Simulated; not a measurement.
All numbers below come from an electronic-structure code, DFT PBE, scalar-relativistic, plane waves, PAW. All cells share a 420 eV cutoff and Γ-centred k meshes spaced at most about 0.3 Å⁻¹ (2π included). No spin polarisation.

These are static total energies at zero pressure.

Two relaxed structures of PdPt3S8:

A.

Space group P-3m1 (No. 164). a = 3.572 Å, b = 3.572 Å, c = 25.852 Å, α = 90.00°, β = 90.00°, γ = 120.00°
```
atom  site  symmetry       x       y       z
  Pd    1a      -3m.  0.0000  0.0000  0.0000
  Pt    2c       3m.  0.0000  0.0000  0.2484
  Pt    1b      -3m.  0.0000  0.0000  0.5000
   S    2d       3m.  0.6667  0.3333  0.2008
   S    2d       3m.  0.6667  0.3333  0.4524
   S    2d       3m.  0.6667  0.3333  0.7040
   S    2d       3m.  0.6667  0.3333  0.9524
```

B.

Space group P2/m (No. 10). a = 6.188 Å, b = 3.573 Å, c = 12.636 Å, α = 90.00°, β = 90.05°, γ = 90.00°
```tsv
atom	site	symmetry	x	y	z
Pd	1c	2/m	0.0000	0.0000	0.5000
Pt	1a	2/m	0.0000	0.0000	0.0000
Pt	1e	2/m	0.5000	0.5000	0.0000
Pt	1h	2/m	0.5000	0.5000	0.5000
S	2m	m	0.3335	0.0000	0.0973
S	2m	m	0.3344	0.0000	0.5973
S	2n	m	0.8335	0.5000	0.0973
S	2n	m	0.8327	0.5000	0.5974
```

Problem. Which placement of the atoms is lower in energy, and by how much?

Solution. They are level within the accuracy (under 1 meV/atom apart). The two share one framework of sites and differ in which element sits where. A has Pd and Pt ordered on cadmium iodide sites, space group P-3m1 (No. 164), 23.8 Å³/atom and a gap of 1.10 eV on its mesh; B has Pd and Pt ordered on cadmium iodide sites, space group P2/m (No. 10), 23.3 Å³/atom and a gap of 0.95 eV. Counting S atoms around Pd and Pt (those within 1.25 times the shortest such distance or 1.15 times the sum of covalent radii), A and B both have Pd 6, Pt 6. Both come from invented guesses. Shaken at random and relaxed again, A came back. Shaken at random and relaxed again, B came back. Checks on B: no imaginary mode on a 1×2×1 q mesh.

Weakly bound directions are ill-defined at this level, which has no dispersion term (P-3m1, P2/m), and this can change margins and order among such cells. These runs have no spin–orbit coupling, which can matter for Pt. Kohn–Sham gaps at this level usually fall short of measured ones.
